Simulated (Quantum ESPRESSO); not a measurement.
**VAs: single point with PBE**

VAs:

```
CELL_PARAMETERS angstrom
3.06811 0.00000 0.00000
0.00000 3.06811 0.00000
0.00000 0.00000 3.06811
ATOMIC_POSITIONS crystal
V 0.00000 0.00000 0.00000
As 0.50000 0.50000 0.50000
```

The cell was built by a generator and needn't be a form met in nature.

* Program: Quantum ESPRESSO 7.5
* Task: single point
* Functional: PBE
* Potentials or basis: SSSP 1.3 efficiency PBE
* Cutoff: 748 eV
* Density cutoff: 5987 eV
* k mesh: 9 × 9 × 9
* Occupations: fermi-dirac, width 0.05 eV
* Spin: collinear spin, ferromagnetic start
* Starting moments: [2.0, 0.0] μB
* Mixing beta: 0.3
* Most SCF iterations: 120
* SCF threshold: 4e-10 Ry

```yaml
Pressure: 0.8 GPa
Band_gap_on_the_k_mesh: none (metal or under the smearing width)
Net_moment: 0.00 μB per cell
Absolute_moment: 0.00 μB per cell
Valence_electrons_inside_the_program's_atomic_spheres: V 11.34; As 3.30
```

Levels at points of the mesh, in eV from the Fermi level:
Spin up:
| k point | band 6 | band 7 | band 8 | band 9 | band 10 | band 11 | band 12 | band 13 |
| --- | --- | --- | --- | --- | --- | --- | --- | --- |
| (0.00, 0.00, 0.00) | -2.07 | -2.07 | 0.74 | 0.74 | 0.74 | 0.90 | 0.90 | 0.90 |
Spin down:
| k point | band 7 | band 8 | band 9 | band 10 | band 11 | band 12 |
| --- | --- | --- | --- | --- | --- | --- |
| (0.00, 0.00, 0.00) | -2.07 | 0.74 | 0.74 | 0.74 | 0.91 | 0.91 |

Run time: 56 s on 1 thread of Arm Neoverse V1, on a shared host, peak memory 0.18 GiB.
